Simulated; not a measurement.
**Computed properties of AlBP2 (ordering on zincblende)**

All numbers come from a PAW code. Note: simulated data, non-magnetic, for a generated structure that need not be the stable one.

AlBP2, ordered on the zincblende lattice (P-4m2) with 8 atoms a cell, relaxed with r2SCAN. Space group P-4m2 (No. 115), tetragonal; conventional cell a = 3.496 Å, c = 10.359 Å, 15.82 Å³ an atom. B has 4 P at 2.06 Å; P has 4 B at 2.06 Å; P has 2 B at 2.06 Å and 2 Al at 2.31 Å; Al has 4 P at 2.29–2.31 Å; P has 4 Al at 2.29 Å.

```cif
data_structure
_symmetry_space_group_name_H-M 'P 1'
_symmetry_Int_Tables_number 1
_cell_length_a 3.4956
_cell_length_b 3.4956
_cell_length_c 10.3588
_cell_angle_alpha 90.000
_cell_angle_beta 90.000
_cell_angle_gamma 90.000
_cell_volume 126.58
loop_
_atom_site_label
_atom_site_type_symbol
_atom_site_fract_x
_atom_site_fract_y
_atom_site_fract_z
_atom_site_occupancy
B1 B 0.50000 0.00000 0.89474 1
P1 P 0.50000 0.50000 0.00000 1
B2 B 0.00000 0.50000 0.10526 1
P2 P 0.00000 0.00000 0.21011 1
Al1 Al 0.50000 0.00000 0.35650 1
P3 P 0.50000 0.50000 0.50000 1
Al2 Al 0.00000 0.50000 0.64350 1
P4 P 0.00000 0.00000 0.78989 1
```

Relaxed lattice by functional, symmetry kept:
```csv
functional,k mesh,a (Å),c (Å),volume (Å³/atom)
PBE,8×8×4,3.502,10.414,15.97
r2SCAN,6×6×2,3.496,10.359,15.82
```

On this one geometry the levels give:

| level | k mesh | gap (eV) | kind | edges | least direct gap (eV) | rough cost |
| --- | --- | --- | --- | --- | --- | --- |
| PBE | 8×8×4 | 0.61 | direct | Γ | 0.61 | 30 core-seconds |
| r2SCAN | 8×8×4 | 0.84 | direct | Γ | 0.84 | 40 core-seconds |
| HSE06 | 4×4×2 | 1.34 | indirect | Γ → M | 1.36 | 2.5 core-minutes |
| PBE0 | 4×4×2 | 2.03 | indirect | Γ → M | 2.07 | 2.5 core-minutes |

PBE: smearing of 0.02 eV; the others have fixed occupations.
Wave cutoffs: 420 eV, 500 eV (r2SCAN).
Costs come from shared machines and give only the order; PBE's includes the band path. The runs had 4 threads of Arm Neoverse V1, on a shared host.

With HSE06 the valence top lies at Γ and the conduction bottom at M, 1.34 eV higher; the smallest vertical gap, at Γ, is 1.36 eV. Least and direct gap differ so little that the kind isn't settled. The lowest empty level at Γ lies only 20 meV higher, so the place of the conduction bottom isn't settled. With r2SCAN, at Γ the top three valence levels group as 2+1 from the top, spread over 527 meV.

r2SCAN covers 31 % of the step from PBE to HSE06, while HSE06 needs about 4 times r2SCAN's rough cost (on a coarser mesh). Direct and least gap lie within 0.04 eV at some levels, so the kind of gap isn't settled.

r2SCAN (ground state on 6×6×2): The clamped-ion dielectric constant comes out as 8.76 along x and y, 8.66 along z. Born charges, averaged over directions: B +0.49, P -2.27 to -0.15, Al +2.14 e.

The splittings at Γ are without spin-orbit coupling, which regroups them where it is of like size.
